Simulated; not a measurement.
Computed with an electronic-structure code, DFT PBE, scalar-relativistic, plane waves, PAW. All cells share a 420 eV cutoff and Γ-centred k meshes spaced at most about 0.3 Å⁻¹ (2π included). No spin polarisation.

Temperature and zero-point effects are left out.

Compare these two cells of MgZn3O4, each relaxed at this level.

A.

```cif
data_structure
_symmetry_space_group_name_H-M 'P-43m'
_symmetry_Int_Tables_number 215
_cell_length_a 4.6130
_cell_length_b 4.6130
_cell_length_c 4.6130
_cell_angle_alpha 90.000
_cell_angle_beta 90.000
_cell_angle_gamma 90.000
_cell_volume 98.16
loop_
_atom_site_label
_atom_site_type_symbol
_atom_site_symmetry_multiplicity
_atom_site_Wyckoff_symbol
_atom_site_fract_x
_atom_site_fract_y
_atom_site_fract_z
_atom_site_occupancy
Mg1 Mg 1 a 0.00000 0.00000 0.00000 1
Zn1 Zn 3 c 0.50000 0.00000 0.50000 1
O1 O 4 e 0.24832 0.75168 0.75168 1
```

B.

```cif
data_structure
_symmetry_space_group_name_H-M 'P-4m2'
_symmetry_Int_Tables_number 115
_cell_length_a 3.2737
_cell_length_b 3.2737
_cell_length_c 9.1662
_cell_angle_alpha 90.000
_cell_angle_beta 90.000
_cell_angle_gamma 90.000
_cell_volume 98.24
loop_
_atom_site_label
_atom_site_type_symbol
_atom_site_symmetry_multiplicity
_atom_site_Wyckoff_symbol
_atom_site_fract_x
_atom_site_fract_y
_atom_site_fract_z
_atom_site_occupancy
Mg1 Mg 1 b 0.50000 0.50000 0.00000 1
Zn1 Zn 2 e 0.00000 0.00000 0.75113 1
Zn2 Zn 1 c 0.50000 0.50000 0.50000 1
O1 O 2 g 0.50000 0.00000 0.87742 1
O2 O 2 g 0.50000 0.00000 0.37457 1
```

Task: Which arrangement of the elements on these sites is preferred, and by what margin?

Result: They are level within the accuracy (3 meV/atom apart, with A the lower in these runs). The two share one framework of sites and differ in which element sits where. A has Mg and Zn ordered on zinc blende sites, space group P-43m (No. 215), 12.3 Å³/atom and a gap of 1.29 eV on its mesh; B has Mg and Zn ordered on zinc blende sites, space group P-4m2 (No. 115), 12.3 Å³/atom and a gap of 1.18 eV. Counting O atoms around Mg and Zn (those within 1.25 times the shortest such distance or 1.15 times the sum of covalent radii), A and B both have Mg 4, Zn 4. Both come from invented guesses. Shaken at random and relaxed again, A came back. Shaken at random and relaxed again, B came back. Checks on A: no imaginary mode on a 2×2×2 q mesh. Checks on B: no imaginary mode on a 2×2×1 q mesh.

Kohn–Sham gaps at this level usually fall short of measured ones.
